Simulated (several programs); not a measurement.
**What each method gives for Ca3SnO (antiperovskite)**

Ca3SnO (antiperovskite), relaxed with r2SCAN in the unnamed code, was computed with several methods. Space group Pm-3m (No. 221), cubic; a = 4.817 Å in the conventional setting, 22.36 Å³ an atom. Sn is surrounded by 12 Ca at 3.41 Å; O is surrounded by 6 Ca at 2.41 Å; Ca is surrounded by 2 O at 2.41 Å and 4 Sn at 3.41 Å. Note: simulated data, non-magnetic, for a generated structure that need not be the stable one.

```cif
data_structure
_symmetry_space_group_name_H-M 'Pm-3m'
_symmetry_Int_Tables_number 221
_cell_length_a 4.8175
_cell_length_b 4.8175
_cell_length_c 4.8175
_cell_angle_alpha 90.000
_cell_angle_beta 90.000
_cell_angle_gamma 90.000
_cell_volume 111.80
loop_
_atom_site_label
_atom_site_type_symbol
_atom_site_symmetry_multiplicity
_atom_site_Wyckoff_symbol
_atom_site_fract_x
_atom_site_fract_y
_atom_site_fract_z
_atom_site_occupancy
Sn1 Sn 1 a 0.00000 0.00000 0.00000 1
O1 O 1 b 0.50000 0.50000 0.50000 1
Ca1 Ca 3 c 0.50000 0.50000 0.00000 1
```

Gaps and times are for a single point on this cell; volume and bulk modulus come from each method's own relaxation or energy curve at fixed shape. Times are rough, from shared hosts (Arm Neoverse V2; Intel Xeon 6975P-C). The energy curve of PM7 (MOPAC) is jagged, so its SCF state, and with it the gap, is in doubt. PM6 (MOPAC), PM7 (MOPAC), GFN1-xTB (tblite) treat a cluster of cells at its zone centre, which samples few k points: where these miss a band edge, the gap comes out too large for that reason alone. Gaps from k meshes are read at a limited set of points (mesh, symmetry points, PBE's band edges), so each method's own least gap may be somewhat smaller. xTB and the PM methods were fitted mostly to molecules, and can miss a solid's gap by electronvolts. Minimal bases can be far off for gaps. Times of the plane-wave ladder aren't listed, since it ran on unlike processors and cards. d marks a direct gap, i an indirect one (no mark: not told apart), a dash a value that wasn't computed or didn't pass its checks.

```
                              method              kind      gap (eV)  own volume (Å³/atom)  bulk modulus (GPa)  atoms computed  processor time
                              PBEsol         semilocal             –                 21.78                   –               5               –
light PBE (260 eV and a coarse mesh)  light plane-wave  overlap 0.05                     –                   –               5          0.63 s
                         PM6 (MOPAC)    semi-empirical          1.82                     –                   –         cluster               –
                                 PBE         semilocal  overlap 0.06                 22.71                  55               5               –
                   GFN1-xTB (tblite)     tight binding          0.15                     –                   –         cluster               –
                                 LDA         semilocal  overlap 0.07                 20.83                   –               5               –
                         PM7 (MOPAC)    semi-empirical          3.40                     –                   –         cluster               –
                              r2SCAN         semilocal        0.14 d                 22.36                  60               5               –
                             PBE+SOC         semilocal        0.16 d                     –                   –               5               –
                      PBE/SZV (CP2K)       small basis        0.08 i                     –                   –               5               –
                     PBE/DZVP (CP2K)       small basis  overlap 0.07                 23.20                  51               5               –
                                PBE0            hybrid        0.98 d                     –                   –               5               –
                               HSE06            hybrid        0.40 d                     –                   –               5               –
```

Against HSE06 (0.40 eV) and with closed or daggered gaps left aside, the nearest gap at the points sampled is that of PBE+SOC (-0.24 eV) and the farthest that of PM7 (MOPAC) (+3.00 eV). HSE06 is only a yardstick of convenience, and nearness to it can be luck.

Volumes against r2SCAN's: PBEsol -2.6 %, PBE +1.6 %, LDA -6.8 %, PBE/DZVP (CP2K) +3.8 %.

Runs without a result: GFN2-xTB (tblite) (single point).

With PBE the bands overlap or touch, or nearly. Semilocal functionals can close a real gap, so this doesn't show a metal; small gaps of other methods may in turn close between the points read or with spin-orbit coupling, and the solid may be a semimetal.

Only the rows marked +SOC include spin-orbit coupling.
